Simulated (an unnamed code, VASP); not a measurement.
**One calculation of TePt, two programs**

The input INCAR:

```
SYSTEM = TePt
ALGO = Normal
EDIFF = 1E-7
ENCUT = 520
GGA = PE
ISIF = 2
ISMEAR = -1
LASPH = .True.
LCHARG = .False.
LREAL = .False.
LWAVE = .False.
NBANDS = 15
NELM = 80
PREC = Accurate
SIGMA = 0.05
```

KPOINTS

```
k-points
0
Gamma
  7 7 7
  0 0 0
```

POSCAR

```
TePt
1.0
    0.0000000000      3.2665335243      3.2665335243
    3.2665335243      0.0000000000      3.2665335243
    3.2665335243      3.2665335243      0.0000000000
Pt Te
1 1
Direct
    0.0000000000      0.0000000000      0.0000000000
    0.2500000000      0.2500000000      0.2500000000
```

File input.yaml:

```yaml
crystal:
  lattice:
    - [0.0, 3.2665335243, 3.2665335243]
    - [3.2665335243, 0.0, 3.2665335243]
    - [3.2665335243, 3.2665335243, 0.0]
  atoms:
    - { symbol: Pt, position: [0.0, 0.0, 0.0] }
    - { symbol: Te, position: [0.25, 0.25, 0.25] }
hamiltonian:
  xc: pbe
  pseudopotentials: { kind: paw }
kpoints:
  mp_grid: { grid: [7, 7, 7] }
scf:
  occupations: { method: fermi_dirac, width: 0.05 }
output:
  forces: true
  stress: true
  eigenvalues: true
```

Change from the starting cell: volume scaled by 1.02.

Alike in both runs: task single point; functional PBE; k mesh 7 × 7 × 7; occupations fermi-dirac, width 0.05 eV; no spin polarisation.

|  | VASP | unnamed code |
| --- | --- | --- |
| version | VASP 6.6.1 | unnamed code |
| potentials or method | VASP PAW PBE potentials, release 64 (Pt, Te) | unnamed-code PAW |
| plane-wave cutoff (eV) | 520 | 420 |
| valence electrons in the cell | 16 | 34 |

|  | VASP | unnamed code | unnamed code less VASP |
| --- | --- | --- | --- |
| gap on the k mesh at the Fermi level (eV) | none | none | - |
| pressure (GPa) | -11.0 | -10.9 | +0.10 |

A gap of «none» marks a metal or a gap that the smearing closes. With one functional, cell and mesh, what is left measures potentials, basis and numerics. The two sets of potentials don't hold the same shells in valence.

The runs have no spin-orbit coupling, so splittings on Pt, Te are missing.

Run times:

|  | VASP | unnamed code |
| --- | --- | --- |
| wall time | not given | 1.6 s |
| run on | 1 core | 1 thread |
| processor | Intel Xeon 6975P-C (Granite Rapids) | Intel Xeon at 2.3 GHz |
| launch command | `mpirun -np 1 vasp_std > vasp.out` | `dft run input.yaml --threads 1 --pin off --max-ram 3584MiB --backend cpu --events-out ev --progress --plain --runs-dir out` |

Each run was timed once on a host shared with other jobs, which can slow it. A run may also have computed things that aren't shown. The unnamed code was a development build.
